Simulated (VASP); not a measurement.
# C: molecular dynamics with a thermostat, by thermostat

C, Fd-3m (no. 227), 24 atoms in the cell. PBE, molecular dynamics; PAW potentials C (PBE set).

| Thermostat | Mean temperature (K) | Rise of the mean potential energy above the start (meV/atom) | Electronic steps per ionic step after the first |
|---|---|---|---|
| none (NVE) | 594 | 75.9 | 4.0 |
| velocity scaling every 10 steps | 1204 | 151.8 | 4.7 |
| Nose-Hoover, SMASS 1 | 1376 | 180.7 | 4.6 |
| Nose-Hoover, SMASS 5 | 1309 | 168.5 | 4.5 |
| Andersen, probability 0.05 | 1097 | 145.5 | 5.5 |
| Andersen, probability 0.2 | 1078 | 172.0 | 6.0 |
| Langevin, friction 50/ps | 1164 | 158.9 | 5.9 |
| Langevin, friction 10/ps | 876 | 112.2 | 5.0 |
| Nose-Hoover chain of 4, period 10 steps, NRESPA 2, NS 3 | 1104 | 140.2 | 4.7 |
| Nose-Hoover chain of 3, period 40 steps | 914 | 117.1 | 4.3 |
| CSVR, period 20 steps | 1221 | 157.7 | 4.8 |

Limits: 120 fs of 24 atoms are too short for converged averages; the cell is only 4.1 Å across, so each atom moves in step with near copies of itself; row 6: redrawing many velocities at each step lowers the printed temperature under the true one.

## Input of the first row

INCAR:
```
SYSTEM = C
GGA = PE ; PREC = Normal
ENCUT = 400 ; EDIFF = 1E-5
NELMIN = 4 ; NELM = 60
ALGO = Normal ; LREAL = Auto
LASPH = .TRUE. ; ISMEAR = 0
SIGMA = 0.05 ; ISYM = 0
LWAVE = .FALSE. ; LCHARG = .FALSE.
IBRION = 0 ; NSW = 120
POTIM = 1.0 ; TEBEG = 1200
TEEND = 1200 ; ISIF = 2
RANDOM_SEED = 14829 0 0 ; MDALGO = 1
ANDERSEN_PROB = 0.0 ; KPAR = 8
```

KPOINTS:
```
k-points
0
Gamma
  3 3 2
```

POSCAR:
```
C
1.0
    0.0000000000      3.5667400000      3.5667400000
    3.5667400000      0.0000000000      3.5667400000
    5.3501100000      5.3501100000      0.0000000000
C
24
Direct
    0.3750000000      0.3750000000      0.2500000000
    0.3750000000      0.3750000000      0.5833333333
    0.3750000000      0.3750000000      0.9166666667
    0.3750000000      0.8750000000      0.2500000000
    0.3750000000      0.8750000000      0.5833333333
    0.3750000000      0.8750000000      0.9166666667
    0.8750000000      0.3750000000      0.2500000000
    0.8750000000      0.3750000000      0.5833333333
    0.8750000000      0.3750000000      0.9166666667
    0.8750000000      0.8750000000      0.2500000000
    0.8750000000      0.8750000000      0.5833333333
    0.8750000000      0.8750000000      0.9166666667
    0.2500000000      0.2500000000      0.1666666667
    0.2500000000      0.2500000000      0.5000000000
    0.2500000000      0.2500000000      0.8333333333
    0.2500000000      0.7500000000      0.1666666667
    0.2500000000      0.7500000000      0.5000000000
    0.2500000000      0.7500000000      0.8333333333
    0.7500000000      0.2500000000      0.1666666667
    0.7500000000      0.2500000000      0.5000000000
    0.7500000000      0.2500000000      0.8333333333
    0.7500000000      0.7500000000      0.1666666667
    0.7500000000      0.7500000000      0.5000000000
    0.7500000000      0.7500000000      0.8333333333
```

Commands:
```
cat potpaw_PBE.64/C/POTCAR > POTCAR
mpirun -np 8 vasp_std > vasp.out
```

Changes of the last row against the first:
```
- MDALGO = 1
- ANDERSEN_PROB = 0.0
+ MDALGO = 5
+ CSVR_PERIOD = 20
```

VASP 6.6.1 took 361 s on 8 cores (Intel Xeon 6975P-C (Granite Rapids)), a shared host.
